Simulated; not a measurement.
Elements on the sites of an ideal bcc lattice, at a guessed lattice constant:

```xyz
12
Lattice="-3.1548 -3.1548 3.1548 -3.1548 3.1548 -3.1548 1.5774 -4.7323 -4.7323" Properties=species:S:1:pos:R:3 pbc="T T T"
Ti   -3.1549   -3.1549   -3.1549
Ti   -1.5774   -4.7323   -1.5774
Ti   -4.7322   -1.5774   -1.5774
Ti   -3.1548    0.0000   -3.1548
Ti   -3.1548   -3.1548    0.0000
Ti   -1.5774   -1.5774   -1.5774
Rh   -1.5774   -1.5774   -4.7323
Rh    0.0000   -3.1549   -3.1549
Rh   -3.1548    0.0000    0.0000
Rh   -1.5774    1.5774   -1.5774
Rh   -1.5774   -1.5774    1.5774
Rh    0.0000    0.0000    0.0000
```

Cell and atoms were relaxed without symmetry on coarser meshes and computed once more. Computed with DFT PBE, scalar-relativistic, plane waves, PAW.

Cutoff 420 eV; k points 7×7×5 on the computed 12-atom cell (Γ-centred); Gaussian smearing, width 0.10 eV; no spin polarisation.

The relaxation ran on 3×3×2 (shifted) and then 5×4×3 k points with a smearing of 0.1 eV, from sites shaken by 0.02 Å.

Problem. What does the relaxation give?

Solution. A volume of 14.96 Å³/atom and no gap on the mesh. It lies 0.75 eV/atom below the elements' standard states (static lattices, no corrections for gases). The atoms leave their sites by 1.44 Å (root mean square) and 1.67 Å at most, and the cell stretches by up to 17.3 % at fixed volume, so the lattice hasn't survived.

```yaml
crystal:
  lattice:
    - [-2.46219, -3.16032, 3.61157]
    - [-2.92536, 3.41297, -3.84153]
    - [1.38210, -4.52232, -5.05853]
  atoms:
    - { symbol: Ti, position: [0.99840, 0.83315, 0.83297] }
    - { symbol: Ti, position: [0.99840, 0.33315, 0.83297] }
    - { symbol: Ti, position: [0.64075, 0.65480, 0.17617] }
    - { symbol: Ti, position: [0.35604, 0.01149, 0.48978] }
    - { symbol: Ti, position: [0.64075, 0.15480, 0.17617] }
    - { symbol: Ti, position: [0.35604, 0.51149, 0.48978] }
    - { symbol: Rh, position: [0.87613, 0.52187, 0.51604] }
    - { symbol: Rh, position: [0.87613, 0.02187, 0.51604] }
    - { symbol: Rh, position: [0.49840, 0.33315, 0.83297] }
    - { symbol: Rh, position: [0.12065, 0.64442, 0.14991] }
    - { symbol: Rh, position: [0.49840, 0.83315, 0.83297] }
    - { symbol: Rh, position: [0.12065, 0.14442, 0.14991] }
```

The final mesh leaves forces up to 0.06 eV/Å and stresses up to 0.5 GPa: the relaxation ran on a coarser mesh, so the cell's shape, its bonds and its energy belong partly to that mesh.

Cost: 2 runs of about 29 core-minutes in all (earlier runs that led there not counted), on Intel Xeon Processor @ 2.70GHz (shared hosts).